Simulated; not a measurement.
This Sc₃GaN₄ structure is the end of a relaxation. The cell was found from a structure generator's guess, not taken from experiment.

Method: DFT PBE, scalar-relativistic, plane waves, PAW. Cutoff 420 eV, Γ-centred mesh, Gaussian smearing, no spin polarisation.

```cif
data_structure
_symmetry_space_group_name_H-M 'P 1'
_symmetry_Int_Tables_number 1
_cell_length_a 3.1638
_cell_length_b 3.1638
_cell_length_c 8.8973
_cell_angle_alpha 90.000
_cell_angle_beta 90.000
_cell_angle_gamma 90.000
_cell_volume 89.06
loop_
_atom_site_label
_atom_site_type_symbol
_atom_site_fract_x
_atom_site_fract_y
_atom_site_fract_z
_atom_site_occupancy
Sc1 Sc 0.00000 0.00000 0.75647 1
Sc2 Sc 0.00000 0.00000 0.24353 1
Sc3 Sc 0.50000 0.50000 0.50000 1
Ga1 Ga 0.50000 0.50000 0.00000 1
N1 N 0.00000 0.00000 0.00000 1
N2 N 0.50000 0.50000 0.24520 1
N3 N 0.00000 0.00000 0.50000 1
N4 N 0.50000 0.50000 0.75480 1
```

Formation energies are uncorrected and refer to the elements' standard structures at the same level (N₂ as a molecule).

Q: What space group does it have?

A: P4/mmm (No. 123), with Sc and Ga ordered on rock salt sites. Conventional cell: a = 3.164 Å, c = 8.897 Å. Around Sc on a site of symmetry 4mm lie 6 N at 2.17–2.28 Å and 4 Ga at 3.11 Å; Sc on a site of symmetry 4/mmm is surrounded by 6 N at 2.24–2.27 Å; Ga has 6 N at 2.18–2.24 Å and 8 Sc at 3.11 Å; around N on a site of symmetry 4/mmm lie 2 Sc at 2.17 Å and 4 Ga at 2.24 Å; 2 more sites not described.

Q: How far does it lie from the elements in energy?

A: −1.378 eV/atom. Whether it is stable depends on the other phases of the system, which aren't compared here.

Q: Is it a metal?

A: No, the gap on the 12×12×4 mesh is 0.28 eV.

The last run used a 12×12×4 mesh (in the run's order of axes) for its 8-atom cell and Gaussian smearing of 0.01 eV. Kohn–Sham gaps at this level usually fall short of measured ones. Small gaps are read on the mesh alone, and bands can cross between its points. A structure relaxed within its symmetry needn't be a true minimum.

Wall-clock times with 8 atoms in the input, where recorded: PBE single point (2 runs), 4.2 to 11 s each; PBE cell relaxation (2 runs), 23 to 30 s each. They ran on one thread of Intel Xeon 6975P-C (Granite Rapids). Launch command: `dft run input.yaml --threads 1 --pin off --max-ram 2560MiB --backend cpu --events-out ev --progress --plain --runs-dir out`. This isn't a like-for-like benchmark. The hosts were shared, so the times are rough. The program was a development build.
